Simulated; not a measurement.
Run, CoHg₂

Input file of the program:

```yaml
crystal:
  lattice:
    - [0.0, 5.057292, 5.057292]
    - [5.057292, 0.0, 5.057292]
    - [5.057292, 5.057292, 0.0]
  atoms:
    - { symbol: Co, position: [0.0, 0.0, 0.0] }
    - { symbol: Co, position: [0.25, 0.25, 0.25] }
    - { symbol: Hg, position: [0.625, 0.625, 0.625] }
    - { symbol: Hg, position: [0.125, 0.625, 0.625] }
    - { symbol: Hg, position: [0.625, 0.625, 0.125] }
    - { symbol: Hg, position: [0.625, 0.125, 0.625] }
  symmetry: { tolerance: 0.0003 }
kpoints:
  mp_grid: { grid: [6, 6, 6], shift: [0, 0, 0] }
  band_path:
    path:
      - [0.0, 0.0, 0.0]
      - [0.5, 0.0, 0.5]
      - [0.625, 0.25, 0.625]
      - [0.375, 0.375, 0.75]
      - [0.0, 0.0, 0.0]
      - [0.5, 0.5, 0.5]
      - [0.5, 0.25, 0.75]
      - [0.5, 0.0, 0.5]
    npoints: 8
magnetization:
  noncollinear: true
  spin_orbit: true
scf:
  occupations: { method: cold, width: 0.2505 }
  lower_state_search: "off"
  max_iter: 200
hamiltonian:
  pseudopotentials: { kind: paw_fr }
  xc: pbesol
basis:
  ecutwfc: 420
  fft_grid_basis: typed
output:
  forces: true
  stress: true
  eigenvalues: true
  bader: true
  populations: true
  elf: true
  write_potential: true
  volumetric_format: npy
  dos:
    e_range: [-12, 8]
    de: 0.05
    projected: { site_lists: { Co: [Co], Hg: [Hg] } }
    method: { smearing: { sigma: 0.1, scheme: gaussian } }
checkpoint:
  read: saved_state
```

The saved state is an earlier solution for the same cell, perhaps on another mesh. The state carries no moments; the state need not be the lowest.

Parts of the output:

```
SCF iter   1: F=—  Δρ=6.60e-3  dr2=9.61e-2  dr2_m=0.00e0 (ungated)  |M|=0.00e0 ∫|m|=0.00e0 μB
SCF iter   2: F=—  S|Δr|=    0.00e0  Δρ=1.67e-2  dr2=5.89e-1  dr2_m=0.00e0 (ungated)  |M|=0.00e0 ∫|m|=0.00e0 μB  recentre
SCF iter   3: F=—  S|Δr|=    0.00e0  Δρ=1.20e-3  dr2=1.74e-3  dr2_m=0.00e0 (ungated)  |M|=0.00e0 ∫|m|=0.00e0 μB
SCF iter   4: F=—  S|Δr|=    0.00e0  Δρ=5.10e-4  dr2=6.55e-4  dr2_m=0.00e0 (ungated)  |M|=0.00e0 ∫|m|=0.00e0 μB
SCF iter   5: F=—  S|Δr|=    0.00e0  Δρ=6.19e-4  dr2=7.97e-4  dr2_m=0.00e0 (ungated)  |M|=0.00e0 ∫|m|=0.00e0 μB
SCF iter   6: F=—  S|Δr|=    0.00e0  Δρ=2.58e-4  dr2=1.38e-4  dr2_m=0.00e0 (ungated)  |M|=0.00e0 ∫|m|=0.00e0 μB
SCF iter   7: F=—  S|Δr|=    0.00e0  Δρ=6.97e-5  dr2=1.14e-5  dr2_m=0.00e0 (ungated)  |M|=0.00e0 ∫|m|=0.00e0 μB
SCF iter   8: F=—  S|Δr|=    0.00e0  Δρ=9.91e-6  dr2=2.95e-7  dr2_m=0.00e0 (ungated)  |M|=0.00e0 ∫|m|=0.00e0 μB
SCF iter   9: F=—  S|Δr|=    0.00e0  Δρ=3.61e-5  dr2=3.11e-6  dr2_m=0.00e0 (ungated)  |M|=0.00e0 ∫|m|=0.00e0 μB
SCF iter  10: F=—  S|Δr|=    0.00e0  Δρ=1.60e-5  dr2=5.89e-7  dr2_m=0.00e0 (ungated)  |M|=0.00e0 ∫|m|=0.00e0 μB
SCF iter  11: F=-65003.8019 eV  S|Δr|=    0.00e0  Δρ=2.60e-6  dr2=1.60e-8  dr2_m=0.00e0 (ungated)  |M|=0.00e0 ∫|m|=0.00e0 μB
Magnetization: |M| = 0.0000 μB,  M = (+0.0000, +0.0000, +0.0000) μB
Absolute magnetization: 0.0000 μB (∫|m|)
  site 0: m = (+0.0000, +0.0000, +0.0000) μB, |m| = 0.0000 μB  (R = 1.73 Å)
  site 1: m = (+0.0000, +0.0000, +0.0000) μB, |m| = 0.0000 μB  (R = 1.73 Å)
  site 2: m = (+0.0000, +0.0000, +0.0000) μB, |m| = 0.0000 μB  (R = 1.48 Å)
  site 3: m = (+0.0000, +0.0000, +0.0000) μB, |m| = 0.0000 μB  (R = 1.48 Å)
  site 4: m = (+0.0000, +0.0000, +0.0000) μB, |m| = 0.0000 μB  (R = 1.48 Å)
  site 5: m = (+0.0000, +0.0000, +0.0000) μB, |m| = 0.0000 μB  (R = 1.48 Å)
Free energy (F): -65003.8019 eV
Harris-Foulkes:  -65003.8019 eV  (|F-HF|=1.42e-8)
Internal energy: -65003.7581 eV  (E = F + TS)
E sigma→0 (E₀):  -65003.7873 eV
Entropy (-TS):   -0.0438 eV (-7.299 meV/atom)
Fermi energy:    4.2838 eV
Step filling:    the computed levels leave a gap of 0.0004 eV = 0.0 smearing widths at the electron count; against every level under it full and every level over it empty, smearing changes F+E_penalty+E_count by -12.773 meV and its σ→0 estimate by +1.825 meV
--- Per-component energies (eV) ---
  E_band       = -3247.7248
  E_kinetic    = 3304.6281
  E_local      = -23192.7990  (includes V_loc(G=0)·N_el)
  E_nonlocal   = 1204.9073
  E_hartree    = 9819.8123
  E_xc         = -1167.2416
  E_vxc        = -1423.1301  (∫ρ·V_xc dr)
  E_paw        = -42317.2946  (= ΣΔE_a)
  E_vpaw       = -2780.9684  (= ΣTr[D̂ρ^β])
  E_aug_tail   = 0.0035  (compensation charges beyond the density's cutoff)
  E_ewald      = -12657.4907
  E_core_change = 1.7166  (= ΣΔE_core)
  E_smearing   = -0.0438  (= −TS)
--- Stress (GPa, compression-positive) ---
       -4.7700       0.0000       0.0000
        0.0000      -4.7700       0.0000
        0.0000       0.0000      -4.7700
  P = ⅓ Tr σ = -4.7700 GPa (-47.700 kbar)
--- Löwdin populations: 6 sites ---
  site symbol       q [e]
     0     Co     16.9036
     1     Co     16.9036
     2     Hg     19.8660
     3     Hg     19.8660
     4     Hg     19.8660
     5     Hg     19.8660
  spilling = 0.0064 (of n_electrons = 114.0000)
```

Total energies depend on the potentials used, so only differences within one code and one set of settings carry meaning.

Origin: a known structure type with other elements, at an estimated volume, so it need not be a known compound. Caveats: started without moments under time reversal, so no moment could form; wide smearing.

Time and hardware: the run behind this (6 atoms in its input) took 3.1 min (wall time) on 2 threads (processor not recorded). The program was a development build.
